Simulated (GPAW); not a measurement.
# RuN in GPAW: the effect of functional

RuN:

```xyz
2
Lattice="0.0000 2.2548 2.2548 2.2548 0.0000 2.2548 2.2548 2.2548 0.0000" Properties=species:S:1:pos:R:3 pbc="T T T"
Ru    2.2548    2.2548    2.2548
N     0.0000    0.0000    0.0000
```

The cell comes from a database or a generator and needn't be the stable form of this composition.

Alike in all runs:

```yaml
Program: GPAW 26.7.0
Task: phonons
Cutoff: 680 eV
Basis: pw
k_mesh: 10 × 10 × 10
Occupations: fermi-dirac, width 0.05 eV
Spin: no spin polarisation
```

Each run relaxes the cell or the atoms first.

One run gave: relaxed volume 9.36 Å³/atom. Which functional did it use?
A. PBEsol
B. LDA
C. RPBE
D. AM05
E. WC

B.

```tsv
functional	potentials or basis	relaxed volume (Å³/atom)
LDA	the program's PAW data sets (release 1.2.1) made for this functional	9.36
PBEsol	PAW data sets generated in the run's folder for this functional	9.59
RPBE	the program's PAW data sets (release 1.2.1) made for this functional	10.13
AM05	PAW data sets generated in the run's folder for this functional	9.53
WC	PAW data sets generated in the run's folder for this functional	9.64
```

Caveats: the cutoff is short for stress and forces, so pressures can be off by a GPa or more; some modes are imaginary; the volume moved by over 15 % at a fixed basis, so the end points are rough (some runs).

Runs at the PBE level aren't shown here.

Wall times: WC phonon run, 2.7 min; RPBE phonon run, 2.8 min; AM05 phonon run, 3 min; PBEsol phonon run, 3.3 min; LDA phonon run, 3.4 min. They ran on one thread of Intel Xeon Platinum 8375C (Ice Lake). This isn't a like-for-like benchmark. The hosts were shared with other jobs, which can slow a run.
